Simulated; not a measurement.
# KLaSe2 (NaFeO2 type): a single-point run

Wanted: a converged single-point run for KLaSe2 (NaFeO2 type), and a check of what comes out. The structure is shown as the input types it.

Computed with an electronic-structure code (DFT PBE, scalar-relativistic, plane waves, PAW, unless a step's input says otherwise).

4 further runs of the same task are left out: 4 that didn't finish.

### 1 The starting structure

The structure is trigonal, space group R-3m (No. 166). The conventional cell has a = 3.560 Å, b = 3.560 Å, c = 18.416 Å, α = 90.00°, β = 90.00°, γ = 120.00°. Around K (site symmetry -3m) lie 6 Se at 2.71 Å. Around La (site symmetry -3m) lie 6 Se at 2.43 Å. Se (site symmetry 3m) has 3 La at 2.43 Å and 3 K at 2.71 Å as nearest neighbours.

Coordinates:

```xyz
4
Lattice="1.7802 1.0278 6.1387 -1.7802 1.0278 6.1387 0.0000 -2.0557 6.1387" Properties=species:S:1:pos:R:3 pbc="T T T"
K     0.0000    0.0000    9.2081
La    0.0000    0.0000    0.0000
Se    0.0000    0.0000    4.8417
Se    0.0000    0.0000   13.5744
```

### 2 Input and run

input.yaml

```yaml
crystal:
  lattice:
    - [1.78024705, 1.02782611, 6.13871463]
    - [-1.78024705, 1.02782611, 6.13871463]
    - [0.0, -2.05565222, 6.13871463]
  atoms:
    - { symbol: K, position: [0.5, 0.5, 0.5] }
    - { symbol: La, position: [0.0, 0.0, 0.0] }
    - { symbol: Se, position: [0.2629051849, 0.2629051849, 0.2629051849] }
    - { symbol: Se, position: [0.7370948151, 0.7370948151, 0.7370948151] }
basis:
  ecutwfc: 420
  ecutrho_ratio: 4
kpoints:
  mp_grid: { grid: [10, 10, 10] }
hamiltonian:
  xc: pbe
scf:
  occupations: { method: gaussian, width: 0.05 }
  max_iter: 60
output:
  forces: true
  stress: true
```

Launch:

```
$ dft run input.yaml --threads 2 --pin off --max-ram 2662MiB --backend cpu --events-out ev --progress --plain --runs-dir out
```

Q: Will this input give a usable result? If not, why, and what should change?

This run ends as converged. It gives a pressure of 108 GPa and a largest force of 6.4 eV/Å, which is large; a structure far from rest gives such values too, whatever the setting.

The structure is squeezed far below its natural size. The shortest distance in the input is 2.43 Å, between atoms 2 (La) and 4 (Se).

Fix: use the intended lattice or bond lengths.

Run times: of two timed runs behind this (inputs of 4 atoms), the shorter took 6.8 s of wall time and the longer 83 s, on 2 threads of Arm Neoverse V2. Of these: PBE single point, 83 s. The hosts were shared with other jobs. The program was a development build.
